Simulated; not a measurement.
**Mn, hcp: geometry optimisation**

Method: DFT, LDA (PW92), plane waves (420 eV) with PAW, scalar-relativistic. (PAW data from PBE, frozen cores regenerated.)

k-point mesh 14×14×8, Fermi-Dirac smearing 0.05 eV, starting moments 3.00, -3.00 μB. Cell and atoms relax.

Starting structure:

```yaml
crystal:
  lattice:
    - [2.55179, 0.00000, 0.00000]
    - [-1.27589, 2.20991, 0.00000]
    - [0.00000, 0.00000, 4.16707]
  atoms:
    - { symbol: Mn, position: [0.33333, 0.66667, 0.25000] }
    - { symbol: Mn, position: [0.66667, 0.33333, 0.75000] }
```

Q: The pressure at the start is -35.3 GPa. By how much does the volume change?

A: From 11.75 to 10.04 Å³ per atom, -14.6 %. The final cell has a = 2.431 Å, c = 3.925 Å (c/a = 1.615).

Q: How much energy does the relaxation gain?

A: 226.5 meV per atom.

Q: Which magnetic state does it end in?

A: non-magnetic.

The run behind this (2 atoms in its input) needed 65 s of wall time on 2 threads of Intel Xeon Platinum 8259CL (Skylake/Cascade Lake). The host was shared, and the program was a development build.
